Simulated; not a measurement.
This guess for MoC₂ is about to be relaxed.

Space group P6_3mc (No. 186). a = 3.070 Å, b = 3.070 Å, c = 9.896 Å, α = 90.00°, β = 90.00°, γ = 120.00°
```
atom  site  symmetry       x       y       z
  Mo    2b       3m. 0.3333  0.6667  0.0000
   C    2b       3m. 0.3333  0.6667  0.3750
   C    2a       3m. 0.0000  0.0000  0.6250
```

These are results of DFT PBE, scalar-relativistic, plane waves, PAW, not measurements. Cutoff 420 eV, Gaussian smearing, Γ-centred meshes. Cell and atoms relax first on a coarse mesh and then on a finer one. In between, the cell is made exact in the group found at 0.06 Å. In metals the finer mesh still leaves noise of several meV/atom or more. The steps can't lower the symmetry of their start. No spin polarisation.

A guess keeps its type if space group and coordination stay and the shape of the cell changes little (axis ratios within about 15 %, angles within 6°); the volume may change.

Question: Does it keep its structure type, or change into something else?

Answer: It doesn't keep its type. The symmetry stays P6_3mc (No. 186). The volume per atom shrinks by 4.4 %, from 13.5 to 12.9 Å³. The shortest distance goes from 2.16 Å (Mo–C) to 1.50 Å (C–C). The ratio c/a of the conventional cell changes by a factor of 1.59. Counting neighbours within 15 % of an atom's shortest distance, the start has C 3, Mo 6 and the end C 3, Mo 1. In detail, at the end Mo has 1 C at 2.17 Å, 6 Mo at 2.59 Å and 3 C at 2.61 Å; around C on its first site lie 3 C at 1.50 Å and 1 Mo at 2.17 Å; C on its second site has 3 C at 1.50 Å, 6 C at 2.59 Å and 3 Mo at 2.61 Å.

```
Mo C
1.0
     2.59172    0.00000    0.00000
    -1.29586    2.24449    0.00000
     0.00000    0.00000   13.27440
Mo C
2 4
Direct
  0.33333 0.66667 0.05827
  0.66667 0.33333 0.55827
  0.33333 0.66667 0.22196
  0.66667 0.33333 0.72196
  0.00000 0.00000 0.71977
  0.00000 0.00000 0.21977
```

Formation energies are uncorrected and refer to the elements' standard structures at the same level.

Question: At what energy does it end?

Answer: +0.72 eV/atom. It can't be a ground state, since the elements alone are lower.

The last run used an 18×18×4 mesh (in the run's order of axes) for its 6-atom cell and Gaussian smearing of 0.10 eV. No dispersion correction is applied, so the spacing and binding between layers, chains or molecules are poorly described. The cell is a metal run without spin; a magnetic state may lie lower. The reference form of C is held partly by dispersion forces, which this level lacks. Symmetry constrained the relaxation, so the result can be a saddle point.

Wall times with 6 atoms in the input, where recorded: PBE single point (2 runs), 2.6 to 10 s each; PBE cell relaxation (2 runs), 1.8 to 3 min each. They ran on one thread of Arm Neoverse V2. Launch command: `dft run input.yaml --threads 1 --pin off --max-ram 2560MiB --backend cpu --events-out ev --progress --plain --runs-dir out`. The times give a sense of scale, and aren't a controlled comparison. The hosts were shared with other jobs. The program was a development build.
